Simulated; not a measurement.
Level of theory: DFT PBE, scalar-relativistic, plane waves, PAW. Settings: cutoff 420 eV, Γ-centred meshes spaced at most about 0.3 Å⁻¹, and about 0.25 Å⁻¹ or finer for metals (2π included), Gaussian smearing. No spin polarisation.

All energies are static (0 K, no zero-point motion).

**Question.** Order these relaxed structures of InWSe₃ by energy, lowest first, with the energy over the lowest of them.
A.

Space group P6_3/mmc (No. 194). a = 7.167 Å, b = 7.167 Å, c = 5.726 Å, α = 90.00°, β = 90.00°, γ = 120.00°
```
atom  site  symmetry       x       y       z
  In    2d      -6m2  0.3333  0.6667  0.7500
   W    2a      -3m. 0.0000  0.0000  0.0000
  Se    6h       mm2  0.1709  0.8291  0.2500
```

B.

Space group R32:H (No. 155). a = 7.141 Å, b = 7.141 Å, c = 11.876 Å, α = 90.00°, β = 90.00°, γ = 120.00°
| atom | site | symmetry | x | y | z |
| --- | --- | --- | --- | --- | --- |
| In | 3a | 32 | 0.0000 | 0.0000 | 0.0000 |
| W | 3b | 32 | 0.3333 | 0.6667 | 0.1667 |
| Se | 9e | .2 | 0.3333 | 0.9908 | 0.1667 |

C.

Space group Pm-3m (No. 221). a = 5.009 Å, b = 5.009 Å, c = 5.009 Å, α = 90.00°, β = 90.00°, γ = 90.00°
| atom | site | symmetry | x | y | z |
| --- | --- | --- | --- | --- | --- |
| In | 1b | m-3m | 0.5000 | 0.5000 | 0.5000 |
| W | 1a | m-3m | 0.0000 | 0.0000 | 0.0000 |
| Se | 3d | 4/mm.m | 0.5000 | 0.0000 | 0.0000 |

**Answer.** A (0 meV/atom), C (221 meV/atom), B (420 meV/atom). Forms: A hexagonal perovskite (2H) type, P6_3/mmc; C cubic perovskite type, Pm-3m; B R32. Counting Se atoms around In and W (those within 1.25 times the shortest such distance or 1.15 times the sum of covalent radii, 1.27 where that leaves under three; the shortest distance is added where it exceeds 1.18 times the sum of covalent radii): A has In 12 from 3.5 Å, W 6; C has In 12 from 3.5 Å, W 6; B has In 6 from 3.1 Å, W 3. All come from invented guesses.

Spin–orbit coupling, which can matter for W, is left out. In Pm-3m, R32 an odd number of electrons in the primitive cell allows no gap without spin; a larger cell or a magnetic state could open one. A magnetic state wasn't ruled out in cells without spin, among them Pm-3m, R32. Cells relaxed within their symmetry can be saddle points. Some candidate types were left out of the draw beforehand, so a known form may be missing.
